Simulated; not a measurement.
The elements of this relaxed trial crystal are hidden behind letters.

```
lattice vectors (Å)
   3.1509    0.0000    0.0000
   0.0000    3.1509    0.0000
   0.0000    0.0000    8.0038
fractional positions
X 0.0000 0.0000 0.0000
X 0.0000 0.0000 0.5000
Z 0.5000 0.5000 0.7317
Z 0.5000 0.5000 0.2683
Q 0.5000 0.5000 0.0000
```

Theory: DFT PBE, scalar-relativistic, plane waves, PAW. Plane waves to 420 eV, a 10×10×4 mesh through Γ for the 5-atom cell and 0.10 eV Gaussian smearing; no spin polarisation.

* Space group: P4/mmm (No. 123)
* Conventional cell: a = 3.151 Å, c = 8.004 Å
* Volume per atom: 15.89 Å³
* Density: 6.84 g/cm³
* Energy over the elements: −0.66 eV/atom
* Gap on the 10×10×4 mesh of the 5-atom cell: 0 eV (a metal)

Energies are uncorrected and count from the elements' standard states at the same level.

Q: X is a d-block element of period 5, Z is a d-block element of period 4 and Q is a p-block element of period 2. Which elements are they?

A: X = Zr, Z = Zn, Q = N, so the formula is Zr2Zn2N. Density times volume gives a mean mass of 6.84 × 15.89/1.6605 = 65.5 u per atom, and this set has 65.4 u. Zr on its first site is surrounded by 4 N at 2.23 Å, 8 Zn at 3.09 Å and 4 Zr at 3.15 Å; around Zn lie 1 N at 2.15 Å, 4 Zr at 2.90 Å, 4 Zr at 3.09 Å and 4 Zn at 3.15 Å; around N lie 2 Zn at 2.15 Å and 4 Zr at 2.23 Å; 1 more site not described. Other sets within the hints have nearly the same mass, so mass alone doesn't settle it; this one was computed.

A structure relaxed within its symmetry needn't be a true minimum. Another cell of the same search, in P-3m1, lies 133 meV/atom lower, so this cell isn't the stable form at this level.

Wall-clock times with 5 atoms in the input, where recorded: PBE single point, 6.2 s; PBE cell relaxation (3 runs), 8.6 to 35 s each. They ran on one thread of Intel Xeon 6975P-C (Granite Rapids). Launch command: `dft run input.yaml --threads 1 --pin off --max-ram 2560MiB --backend cpu --events-out ev --progress --plain --runs-dir out`. This isn't a like-for-like benchmark. The hosts were shared with other jobs. The program was a development build.
